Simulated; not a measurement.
## All-electron card of LuSb

```
Lu Sb
1.0
     5.18537    0.00000    0.00000
    -2.59269    4.49066    0.00000
     0.00000    0.00000    6.03375
Lu Sb
2 2
Direct
  0.33333 0.66667 0.93800
  0.66667 0.33333 0.43800
  0.33333 0.66667 0.43800
  0.66667 0.33333 0.93800
```

Atoms are numbered in the order listed.

The conventional cell has a = 5.185 Å, b = 5.185 Å, c = 6.034 Å, α = 90.00°, β = 90.00°, γ = 120.00°. Lu (atom 1) has 5 Sb at 2.99 to 3.02 Å as nearest neighbours. Around Sb (atom 3) lie 5 Lu at 2.99 to 3.02 Å.

The cell was built from the wurtzite type and relaxed in the same program, and has space group P6_3/mmc; it needn't be a known or the stable phase. The relaxation left the symmetry of that type.

No spin–orbit coupling, which matters for the heavy atoms here.

Methods: DFT, PBE, all-electron LAPW, scalar-relativistic; DFT, PBE, PAW with the program's default frozen-core files, scalar-relativistic.

For LAPW: a Γ-centred 8×8×5 k mesh, Fermi–Dirac smearing of 0.08 eV, basis error target 1 meV/atom, no spin polarisation. PAW takes a cutoff of 420 eV at this cell. The runs share mesh, smearing and spin set-up. Values come from LAPW unless marked.

| Item | Value |
| --- | --- |
| Band gap | none: bands cross the Fermi level, a metal |
| Density of states at the Fermi level (0.2 eV bin) | 0.07 states/eV per cell |
| Löwdin charges (with 0.12 e of the cell spilling out of the atomic basis, so their sizes and signs hang on that basis) | Lu1 0.54, Sb3 -0.48 e |
| Bader charges (from the PAW run) | Lu1 +1.60, Sb3 -1.60 e |
| Volume per atom | 237.0 bohr³ |
| Pressure at this cell | 0.03 GPa |

Run times: of two timed runs behind this (inputs of 4 atoms), the shorter took 67 s of wall time and the longer 2.3 min, on one thread of Arm Neoverse V1. Launch command: `dft run input.yaml --threads 1 --pin off --max-ram 4096MiB --backend cpu --events-out ev --progress --plain --runs-dir out`. The hosts were shared with other jobs. The program was a development build.
